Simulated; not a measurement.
A generator proposed this cell of Mg₃CdS₄.

```
Mg Cd S
1.0
     3.91272    0.00000    0.00000
     0.00000    3.91272    0.00000
     0.00000    0.00000   11.06683
Mg Cd S
3 1 4
Direct
  0.50000 0.50000 0.25000
  0.00000 0.00000 0.50000
  0.50000 0.50000 0.75000
  0.00000 0.00000 0.00000
  0.50000 0.00000 0.37500
  0.00000 0.50000 0.62500
  0.50000 0.00000 0.87500
  0.00000 0.50000 0.12500
```

All numbers below come from an electronic-structure code, DFT PBE, scalar-relativistic, plane waves, PAW. Settings: cutoff 420 eV, Γ-centred mesh 4×4×2 on the computed 8-atom cell, Gaussian smearing of 0.10 eV; no spin polarisation.

Energies over the elements count from the elements' standard structures at the same level, with no fitted energy shifts.

Q: Estimate its pressure, forces and energy as it stands.

A: The pressure is 8.7 GPa (the mean over three directions, positive in compression), the largest force is 1.13 eV/Å, and the energy is −1.15 eV/atom against the elements. The shortest distance is 2.40 Å.

Q: How much does it gain on relaxing, and where does it end?

A: Relaxing gains about 0.08 eV/atom in 8 ionic steps and ends at −1.235 eV/atom on the finer mesh. The symmetry stays P-4m2 (No. 115). The volume per atom grows by 12.4 %, from 21.2 to 23.8 Å³. The shortest distance goes from 2.40 Å (Cd–S and Mg–S) to 2.47 Å (Mg–S). Conventional cell: a = 4.077 Å, c = 11.460 Å. Around Mg on a site of symmetry 2mm lie 4 S at 2.47 Å; Cd has 4 S at 2.56 Å; S on its first site is surrounded by 4 Mg at 2.47 Å; 2 more sites not described.

The last run used a 6×6×2 mesh (in the run's order of axes) for its 8-atom cell and Gaussian smearing of 0.02 eV. The reference form of S is held partly by dispersion forces, which this level lacks. The relaxation can't lower the symmetry of the start. A later test with randomly moved atoms came back to the same energy, though modes that don't fit the test's cell weren't probed.

Wall time of the runs with 8 atoms in the input, where recorded: PBE single point, 14 s; PBE cell relaxation (2 runs), 62 s to 1.9 min each. They ran on one thread of Intel Xeon at 2.5 GHz (Skylake/Cascade Lake). Launch command: `dft run input.yaml --threads 1 --pin off --max-ram 2560MiB --backend cpu --events-out ev --progress --plain --runs-dir out`. The times give a sense of scale, and aren't a controlled comparison. The hosts were shared with other jobs. The program was a development build.
